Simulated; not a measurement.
# Structures of SnSb3: which is lowest?

Plane-wave DFT with scalar-relativistic PAW potentials, cutoff 420 eV, Γ-centred meshes chosen by cell and gap, Gaussian smearing with energies taken to zero width. Every cell was relaxed (cell and atoms) in a run of its own, within the symmetry of its start. Functional: PBE.

Relaxed structures (starts from databases or built by putting these elements on another compound's sites):
A. R-3c, 8 atoms in the computed cell, a = 7.364 Å, c = 15.148 Å; sites (symmetry × multiplicity) Sn -3. × 6, Sb .2 × 18; start: built
B. Pm-3m, 4 atoms in the computed cell, a = 4.811 Å; sites (symmetry × multiplicity) Sn m-3m × 1, Sb 4/mm.m × 3; start: built
C. I4/mmm, 4 atoms in the computed cell, a = 4.493 Å, c = 11.151 Å; sites (symmetry × multiplicity) Sn 4/mmm × 2, Sb -4m2 × 4 + 4/mmm × 2; start: built
D. Pm-3n, 8 atoms in the computed cell, a = 6.092 Å; sites (symmetry × multiplicity) Sn m-3. × 2, Sb -4m.2 × 6; start: built

Rank them by energy. Could pressure change the order?

| structure | group | E − E(lowest) (meV/atom) | V (Å³/atom) | gap on mesh (eV) |
| --- | --- | --- | --- | --- |
| A | R-3c | 0.0 | 29.64 | 0.00 |
| C | I4/mmm | 16.1 | 28.14 | 0.00 |
| B | Pm-3m | 27.2 | 27.84 | 0.00 |
| D | Pm-3n | 86 | 28.26 | 0.00 |

A is lowest, 16 meV/atom under C. C is denser by 1.50 Å³/atom, so pressure favours it: ΔE/ΔV, with ΔE in eV and 1 eV/Å³ = 160.2 GPa, gives about 1.7 GPa for equal enthalpy if both cells were rigid, a rough figure since the two compress differently. Other structures may lie lower than all of these, and vibrations aren't counted.

Spin-orbit coupling is left out, which matters for the bands of heavy elements.

Cost: 4 timed runs behind this (PBE cell relaxation; inputs of 4 to 8 atoms) took 76 s to 9.3 min of wall time each, on one thread of Arm Neoverse V1 or Intel Xeon Platinum 8259CL (Skylake/Cascade Lake). Launch command: `dft run input.yaml --threads 1 --pin off --max-ram 2560MiB --backend cpu --events-out ev --progress --plain --runs-dir out`. The hosts were shared, and the program was a development build.
